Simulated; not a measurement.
## Cr started on a Y site in rocksalt YN, 64 atoms, charge +1

All numbers come from an electronic-structure code (PAW, plane waves, no spin–orbit coupling) at the single k point (¼, ¼, ¼) without its symmetry partners. The atoms were relaxed with PBEsol in a fixed cell; other functionals are single points on those atoms unless said otherwise. The valence top and gap of the host come from its small cell on a dense mesh, with the band extrema sought between the mesh points, lined up by the mean potential, PBEsol gap 0.07 eV, HSE06 gap 1.05 eV. The charge correction uses an assumed dielectric constant of 20.

Cell: a = 9.713 Å, b = 9.713 Å, c = 9.713 Å, α = 90.00°, β = 90.00°, γ = 90.00°.

Nearest atoms after relaxation, from the placed atom (for vacancies from the middle of the vacant sites): N at 1.81 Å, N at 1.81 Å, N at 1.81 Å, N at 2.98 Å, N at 2.98 Å, N at 2.98 Å, Y at 3.03 Å, Y at 3.03 Å.

Chemical potentials μ are those of reference phases of the elements at zero temperature by the same functional (the usual solids, diamond for C, grey Sn, and the molecules H2, N2, O2, F2, Cl2, Br2 and S8).

| functional | E(defect) − E(host) − Σ nμ + q·E_VBM (eV) | monopole (eV) | alignment (eV) | formation energy at E_F = VBM (eV) | moment (μB) | wall time, shared host |
| --- | --- | --- | --- | --- | --- | --- |
| PBEsol | 4.45 | 0.11 | -0.04 | 4.52 | 0 (no spin) | 100 s on NVIDIA H100 (relaxation) |

Task: Estimate the formation energy and moment that HSE06 gives on these atoms.

Result: 4.39 eV at E_F = VBM (4.34 eV before the monopole term 0.11 eV and the alignment -0.06 eV), moment 0 (no spin).

Task: How does the monopole term follow by hand for this cubic cell?

Result: q²·α·e²/(4πε₀)/(2εL) with the Madelung constant α = 2.837 and e²/4πε₀ = 14.40 eV·Å: 1 × 2.837 × 14.40 / (2 × 20 × 9.713) = 0.11 eV.

HSE06 one-electron levels near the gap (the ten most localised at most), from the host's valence top, not corrected for the charge's images:

```
level (eV)  spin  filling  atoms sharing it  element of the atom with most weight
      0.31  both     2.00               3.8                                    Cr
```

The charge may sit partly in a band of the host, at the cell's one k point and not at the band edge; then the formation energy is too high and the charge correction doesn't apply as it stands.

The runs had no spin polarisation though PBEsol leaves holes or close levels at the Fermi level; a state of higher spin may be lower.

All elements are taken at their own reference at once; growth conditions shift these energies, within the limits that competing phases set.

One k point and a cell of this size can leave errors of several tenths of an eV in such numbers.
